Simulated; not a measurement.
## A sheet of Nb2CCl2 under strain

A free-standing layer, 5 atoms in a cell of 3.140 × 3.140 Å at 120° (terminated MXene, hcp type), 6.17 Å between its outer nuclei, built from a prototype, its stability not tested in these runs. The program: PBE+D3(BJ), PAW, 420 eV, 15×15×1 mesh. It is strained by x per cent equally along both axes, atoms relaxed; y is the tensile stress along x per length. The small cell can't ripple, as a free sheet would under compression.

```
x (%) y (N/m) vacuum level over E_F (eV)
 -4.0   -15.92                        3.68
 -2.0    -7.20                        3.75
  0.0     0.01                        3.84
  2.0        ?                           ?
  4.0     9.87                        4.19
  7.0    13.53                        4.54
```

Q: Fit y = c1 x + c2 x² to the other rows, give the stiffness, and predict the missing row.

A: Least squares on the rows shown. y = 3.2304 x − 0.18600 x². The stiffness C11 + C12 is 100 c1 = 323 N/m. At x = 2.0 the fit asked for gives 5.72 N/m. The run gave 5.79 N/m, so the fit is 0.07 N/m too low, within twice the rms miss on the fitted rows (0.04 N/m).

In the withheld run the vacuum level lies 3.96 eV over E_F.

Wall times with 5 atoms in the input, where recorded: PBE+D3(BJ) relaxation (5 runs), 60 to 91 s each; PBE+D3(BJ) cell relaxation, 1.9 min. They ran on one thread (processor not recorded). Each time covers all that its run computed. The program was a development build.
